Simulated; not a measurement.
Suppose Ga2O3 takes space group R32 (No. 155), with Ga on 6c; O on 9e. The cell of Ga2O3 is invented: 4-, 6-connected net, the two elements on its two kinds of vertex.

Computed with an electronic-structure code, DFT PBE, scalar-relativistic, plane waves, PAW. Cutoff 420 eV, Γ-centred mesh, Gaussian smearing, no spin polarisation.

Energies over the elements count from the elements' standard structures at the same level (O₂ as a molecule), with no fitted energy shifts.

Question: Which cell and coordinates does it relax to?

Answer:

Space group R32:H (No. 155). a = 4.934 Å, b = 4.934 Å, c = 7.434 Å, α = 90.00°, β = 90.00°, γ = 120.00°
| atom | site | symmetry | x | y | z |
| --- | --- | --- | --- | --- | --- |
| Ga | 6c | 3. | 0.3333 | 0.6667 | 0.9611 |
| O | 9e | .2 | 0.0335 | 0.6667 | 0.1667 |

Around Ga lie 3 O at 1.98 Å and 3 O at 2.13 Å; O has 2 Ga at 1.98 Å and 2 Ga at 2.13 Å. Another local minimum with the same sites may exist.

Question: Where does its energy lie, and is it a metal?

Answer: The energy over the elements is −1.500 eV/atom and the gap on the 6×6×6 mesh of the 5-atom cell is 0.65 eV. It lies below the elements, which doesn't yet make it stable against other compounds or structures.

The last run used Gaussian smearing of 0.02 eV. Kohn–Sham gaps at this level usually fall short of measured ones. A structure relaxed within its symmetry needn't be a true minimum.

Wall time of the runs with 5 atoms in the input, where recorded: PBE single point, 4.9 s; PBE cell relaxation (2 runs), 22 to 58 s each. They ran on one thread of Intel Xeon Platinum 8259CL (Skylake/Cascade Lake). Launch command: `dft run input.yaml --threads 1 --pin off --max-ram 2560MiB --backend cpu --events-out ev --progress --plain --runs-dir out`. Each time covers all that its run computed. The hosts were shared, and the program was a development build.
